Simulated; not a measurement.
Method: DFT PBE, scalar-relativistic, plane waves, PAW. Settings: cutoff 420 eV, Γ-centred meshes spaced at most about 0.3 Å⁻¹, and about 0.25 Å⁻¹ or finer for metals (2π included), Gaussian smearing. Collinear spin in cells that started with moments and kept them past the coarse steps, no spin elsewhere.

Each of these unrelaxed guesses is relaxed in cell and atoms within its symmetry. A guess keeps its type if space group and coordination stay and the shape of the cell changes little (axis ratios within about 15 %, angles within 6°); the volume may change.

1. ScAs4

```
CELL_PARAMETERS angstrom
-3.56572 3.56572 2.38371
3.56572 -3.56572 2.38371
3.56572 3.56572 -2.38371
ATOMIC_POSITIONS crystal
Sc 0.50000 0.50000 0.00000
As 0.50000 0.83256 0.33256
As 0.50000 0.16744 0.66744
As 0.83256 0.50000 0.33256
As 0.16744 0.50000 0.66744
```

2. SiB4W

```
CELL_PARAMETERS angstrom
0.00000 3.18909 3.18909
3.18909 0.00000 3.18909
3.18909 3.18909 0.00000
ATOMIC_POSITIONS crystal
Si 0.75000 0.75000 0.75000
B 0.07796 0.07796 0.07796
B 0.07796 0.07796 0.76611
B 0.07796 0.76611 0.07796
B 0.76611 0.07796 0.07796
W 0.25000 0.25000 0.25000
```

3. TiAlF (collinear spin from parallel moments)

```
CELL_PARAMETERS angstrom
3.76641 0.00000 0.00000
0.00000 3.76641 0.00000
0.00000 0.00000 6.05765
ATOMIC_POSITIONS crystal
Ti 0.00000 0.50000 0.68808
Ti 0.50000 0.00000 0.31192
Al 0.50000 0.50000 0.00000
Al 0.00000 0.00000 0.00000
F 0.00000 0.50000 0.18628
F 0.50000 0.00000 0.81372
```

4. Sn3Pb2Se5

```
CELL_PARAMETERS angstrom
-2.16614 2.16614 15.31694
2.16614 -2.16614 15.31694
2.16614 2.16614 -15.31694
ATOMIC_POSITIONS crystal
Sn 0.90000 0.90000 0.00000
Sn 0.50000 0.50000 0.00000
Sn 0.10000 0.10000 0.00000
Pb 0.70000 0.70000 0.00000
Pb 0.30000 0.30000 0.00000
Se 0.00000 0.00000 0.00000
Se 0.60000 0.60000 0.00000
Se 0.20000 0.20000 0.00000
Se 0.80000 0.80000 0.00000
Se 0.40000 0.40000 0.00000
```

5. Ga3B2As

```
CELL_PARAMETERS angstrom
4.88409 0.00000 0.00000
-2.44205 4.22975 0.00000
0.00000 0.00000 5.27490
ATOMIC_POSITIONS crystal
Ga 0.50000 0.50000 0.00000
Ga 0.00000 0.50000 0.00000
Ga 0.50000 0.00000 0.00000
B 0.66667 0.33333 0.80115
B 0.33333 0.66667 0.19885
As 0.00000 0.00000 0.50000
```

Question: Which guesses survive the relaxation?

Answer: Guesses 2 and 4 keep their type.

```
guess  kept  start group  end group  V start (Å³/atom)  V end  b/a and c/a, end over start  nearest neighbours start  nearest neighbours end
    1    no       I4/mmm     I4/mmm               24.2   23.6                   1.00, 0.57                As 2, Sc 4              As 5, Sc 4
    2   yes        F-43m      F-43m               10.8   15.5                   1.00, 1.00           B 3, Si 12, W 4         B 3, Si 12, W 4
    3    no       P4/nmm     P4/nmm               14.3   15.3                   1.00, 1.27          Al 4, F 4, Ti 10         Al 8, F 1, Ti 1
    4   yes       I4/mmm     I4/mmm               28.7   28.8                   1.00, 1.00          Pb 6, Se 6, Sn 6        Pb 6, Se 6, Sn 6
    5    no        P-3m1      P-3m1               18.2   16.7                   1.00, 0.39          As 18, B 3, Ga 2         As 2, B 3, Ga 2
```

Neighbours count within 15 % of an atom's shortest distance; end groups are read at 0.02 Å (0.05 Å in metals).

Spin–orbit coupling, which can matter for Pb and W, is left out. A magnetic state wasn't ruled out in cells without spin, among them ScAs4 I4/mmm. The magnetic state reached may not be the lowest. Cells relaxed within their symmetry can be saddle points.

Cost: 5 of the runs behind this (PBE cell relaxation; inputs of 5 to 10 atoms) needed 57 s to 19 min of wall time each (median 7.8 min), on 1 to 4 threads of Intel Xeon at 2.5 GHz (Skylake/Cascade Lake) or Intel Xeon at 2.7 GHz. Launch command of the longest: `dft run input.yaml --threads 4 --pin off --max-ram 8192MiB --backend cpu --events-out ev --progress --plain --runs-dir out`. The hosts were shared with other jobs. The program was a development build.
